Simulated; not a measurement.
InGeTe3, a known structure type with other elements, at an estimated volume

```xyz
5
Lattice="3.5897 6.2176 0.0000 -3.5897 6.2176 0.0000 0.0000 0.0000 7.2396" Properties=species:S:1:pos:R:3 pbc="T T T"
In   -0.0004    4.1453    3.6191
Ge    0.0000    0.0000    2.4484
Te   -2.3696    4.1042    1.6943
Te    1.2201    2.1134    1.6943
Te    1.1494    6.2176    1.6943
```

Single point with PBE, spin-orbit coupling. Cutoff 420 eV, PAW datasets, 5×5×5 Γ-centred k mesh, methfessel-paxton filling (width 0.2714 eV).

The state carries no moments; the state need not be the lowest.

Charges: Bader charges in e: In +0.47, Ge +0.33, Te -0.27. In the mean In gives up most and Te takes most.
Electronic structure: It is a metal, with about 4.2 states/eV a cell as the mean within 0.25 eV of the Fermi level, mostly Te p (74 %).
Formation energy: 0.24 eV an atom against the elements' usual phases (free molecules for gases, crystals otherwise, with no correction for O₂ or N₂), so at this geometry it isn't bound against them. Relaxing would lower it.
Forces: The largest is on Ge2: 0.59 eV/Å, components (0.00, 0.00, -0.59). It makes 73° with the line to a nearest neighbour, Te4 at 2.55 Å.
Stress: The pressure is -0.2 GPa (compression positive), so with the atoms held at these fractions the cell is close to zero pressure.

Origin: a known structure type with other elements, at an estimated volume, so it need not be a known compound. Caveats: the exchange-correlation potential is rough where the density is thin; started without moments under time reversal, so no moment could form; wide smearing.

The run behind this (5 atoms in its input) needed 6 min of wall time on 2 threads (processor not recorded). The program was a development build.
